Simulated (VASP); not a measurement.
A run of VASP 6.6.1 is set up as follows.

File INCAR:

```
SYSTEM = MgSe
PREC = Accurate
ENCUT = 520
EDIFF = 1E-7
ISMEAR = 0
SIGMA = 0.03
LREAL = .FALSE.
LASPH = .TRUE.
NELM = 60
ALGO = Normal
ISIF = 2
LWAVE = .FALSE.
LCHARG = .TRUE.
LDIPOL = .TRUE.
IDIPOL = 3
DIPOL = 0.5 0.5 0.500
GGA = PE
LVHAR = .TRUE.
LVACPOTAV = .TRUE.
KPAR = 4
```

File KPOINTS:

```
regular mesh
0
G
  7 7 1
  0 0 0
```

The input POSCAR:

```
MgSe
1.0
    3.8921703300      0.0000000000      0.0000000000
    0.0000000000      3.8921703300      0.0000000000
    0.0000000000      0.0000000000     27.7609000000
Mg Se
6 6
Direct
    0.0000000000      0.0000000000      0.2521532100
    0.5000000000      0.5000000000      0.3512919200
    0.0000000000      0.0000000000      0.4504306400
    0.5000000000      0.5000000000      0.5495693600
    0.0000000000      0.0000000000      0.6487080800
    0.5000000000      0.5000000000      0.7478467900
    0.5000000000      0.5000000000      0.2521532100
    0.0000000000      0.0000000000      0.3512919200
    0.5000000000      0.5000000000      0.4504306400
    0.0000000000      0.0000000000      0.5495693600
    0.5000000000      0.5000000000      0.6487080800
    1.0000000000      1.0000000000      0.7478467900
```

Potentials or basis: VASP PAW PBE potentials, release 64 (Mg, Se).

The run is started by

```bash
$ cat potpaw_PBE.64/Mg/POTCAR potpaw_PBE.64/Se/POTCAR > POTCAR
$ mpirun -np 4 vasp_std > vasp.out
```

Task: Estimate the ionisation potential of the upper face.

Result: 4.68 eV.

Task: Predict the largest force.

Result: 0.589 eV/Å.

Task: What does it give for the band gap on the k mesh?

Result: 1.86 eV, indirect (least direct gap 1.97 eV).

Forces on the atoms (eV/Å):
```
Mg   0.000  0.000  0.589
Mg   0.000  0.000 -0.078
Mg   0.000  0.000  0.005
Mg   0.000  0.000 -0.005
Mg   0.000  0.000  0.078
Mg   0.000  0.000 -0.589
Se   0.000  0.000 -0.484
Se   0.000  0.000 -0.034
Se   0.000  0.000  0.006
Se   0.000  0.000 -0.006
Se   0.000  0.000  0.034
Se   0.000  0.000  0.484
```

A hybrid or GW would open this gap; PBE tends to underestimate it.

The VASP run behind this took 58 s (wall time) on 4 MPI ranks of Intel Xeon 6975P-C (Granite Rapids). The host was shared with other jobs, which can slow a run.
